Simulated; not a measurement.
# (111) slab of diamond Ge, 27.0 Å thick as cut, ended by Cl

PAW, plane waves, no spin–orbit coupling unless named; atoms relaxed with PBEsol, the curve by HSE06. The curve holds the local part of the PAW potentials, so its shape inside matter depends on the files.

```yaml
crystal:
  lattice:
    - [2.83780, -2.83780, 0.00000]
    - [0.00000, 2.83780, -2.83780]
    - [24.55681, 24.55681, 24.55681]
  atoms:
    - { symbol: Ge, position: [0.99821, 0.99869, 0.81632] }
    - { symbol: Ge, position: [0.00114, 0.00221, 0.35591] }
    - { symbol: Ge, position: [0.99982, 0.00097, 0.58648] }
    - { symbol: Ge, position: [0.00211, 0.00264, 0.18379] }
    - { symbol: Ge, position: [0.00079, 0.00177, 0.41364] }
    - { symbol: Ge, position: [0.99946, 0.00046, 0.64422] }
    - { symbol: Ge, position: [0.33522, 0.66925, 0.20210] }
    - { symbol: Ge, position: [0.33412, 0.66847, 0.43276] }
    - { symbol: Ge, position: [0.33282, 0.66714, 0.66334] }
    - { symbol: Ge, position: [0.33516, 0.66915, 0.25984] }
    - { symbol: Ge, position: [0.33320, 0.66771, 0.49051] }
    - { symbol: Ge, position: [0.33328, 0.66706, 0.72103] }
    - { symbol: Ge, position: [0.66833, 0.33575, 0.27908] }
    - { symbol: Ge, position: [0.66658, 0.33441, 0.50961] }
    - { symbol: Ge, position: [0.66661, 0.33372, 0.74028] }
    - { symbol: Ge, position: [0.66788, 0.33554, 0.33679] }
    - { symbol: Ge, position: [0.66642, 0.33428, 0.56737] }
    - { symbol: Ge, position: [0.66492, 0.33211, 0.79802] }
    - { symbol: Cl, position: [0.00054, 0.99930, 0.86707] }
    - { symbol: Cl, position: [0.00234, 0.00168, 0.13303] }
```

Planar mean of the electrostatic potential energy along the normal, from the vacuum level:

(z (Å), v (eV)): (0.00, 0.00), (0.30, 0.00), (0.74, 0.00), (1.03, 0.00), (1.33, 0.00), (1.62, 0.00), (2.07, 0.00), (2.36, 0.00), (2.66, 0.00), (2.95, 0.00), (3.40, -0.01), (3.69, -0.03), (3.99, -0.08), (4.43, -0.39), (4.73, -1.15), (5.02, -3.48), (5.32, -6.58), (5.76, -8.22), (6.06, -6.73), (6.35, -4.16), (6.79, -3.94), (7.09, -6.67), (7.38, -10.07), (7.68, -12.94), (8.12, -15.82), (8.42, -15.39), (8.71, -13.10), (9.16, -8.74), (9.45, -5.65), (9.75, -4.21), (10.04, -4.60), (10.49, -8.58), (10.78, -11.51), (11.08, -14.05), (11.37, -15.58), (11.81, -14.27), (12.11, -11.77), (12.41, -8.88), (12.85, -4.72), (13.14, -4.13), (13.44, -5.33), (13.73, -8.33), (14.18, -12.64), (14.47, -14.98), (14.77, -15.70), (15.06, -14.48), (15.51, -10.61), (15.80, -7.52), (16.10, -4.84), (16.54, -4.42), (16.84, -6.53), (17.13, -9.69), (17.43, -12.48), (17.87, -15.55), (18.17, -15.44), (18.46, -13.46), (18.90, -9.33), (19.20, -6.19), (19.49, -4.32), (19.79, -4.37), (20.23, -7.91), (20.53, -10.97), (20.82, -13.59), (21.27, -15.75), (21.56, -14.79), (21.86, -12.36), (22.15, -9.54), (22.60, -5.10), (22.89, -4.14), (23.19, -4.94), (23.48, -7.69), (23.93, -12.12), (24.22, -14.60), (24.52, -15.73), (24.96, -13.80), (25.25, -11.20), (25.55, -8.18), (25.85, -5.24), (26.29, -4.25), (26.58, -5.93), (26.88, -9.05), (27.17, -11.93), (27.62, -15.32), (27.91, -15.60), (28.21, -13.95), (28.65, -9.94), (28.95, -6.79), (29.24, -4.50), (29.54, -4.20), (29.98, -7.24), (30.28, -10.34), (30.57, -13.01), (31.01, -15.62), (31.31, -15.08), (31.60, -12.85), (31.90, -10.16), (32.34, -5.58), (32.64, -4.20), (32.93, -4.64), (33.38, -8.68), (33.67, -11.68), (33.97, -14.37), (34.26, -15.84), (34.71, -14.31), (35.00, -11.61), (35.30, -8.48), (35.59, -5.10), (36.04, -3.39), (36.33, -5.40), (36.63, -7.69), (37.07, -7.66), (37.36, -5.17), (37.66, -2.08), (37.96, -0.68), (38.40, -0.13), (38.69, -0.05), (38.99, -0.02), (39.28, -0.01), (39.73, 0.00), (40.02, 0.00), (40.32, 0.00), (40.76, 0.00), (41.06, 0.00), (41.35, 0.00), (41.65, 0.00), (42.09, 0.00), (42.39, 0.00)

(1) How far below the vacuum level do the top filled and the lowest empty level lie, by each functional?

## Answers

(1) PBEsol: 5.83 and 5.73 eV (gap 0.10 eV, a 6×6×1 mesh); HSE06: 6.33 and 5.48 eV (gap 0.85 eV, a 4×4×1 mesh). Either level can be a surface state and not a band edge of the crystal.

The potential is flat at the same value outside both faces, so the slab has no appreciable net dipole and its levels can be referred to either side. Inside, each deep well is a buckled Ge double layer whose two planes merge in the average, and the maxima lie where only the bonds along the normal link neighbouring double layers.

Both functionals put the filled level deep for germanium. This fits the polarity of the Ge–Cl bond: negative charge on the outer Cl raises the vacuum level relative to the interior. From PBEsol to HSE06 the gap widens from 0.10 to 0.85 eV, more through the lowering of the filled level than the rise of the empty one, probably because part of the exchange is treated exactly. Semilocal functionals nearly close the gap of bulk Ge, so the small PBEsol gap may owe something to confinement. Without a differently terminated slab for comparison, the share of the Ge–Cl dipole in the level depths remains undetermined.

Wall times: PBEsol single point (2 atoms), 1.9 s on 7 threads; PBEsol relaxation (20 atoms), 3.7 s on one NVIDIA GB200 GPU, with 8 threads; HSE06 single point (2 runs, 2 to 20 atoms), 19 s to 7 min each on 7 to 8 threads, plus one NVIDIA GB200 GPU for one of the runs. They ran on 7 to 8 threads of Arm Neoverse V2, plus one NVIDIA GB200 GPU for 2 of the runs. This isn't a like-for-like benchmark. The hosts were shared with other jobs. The program was a development build.
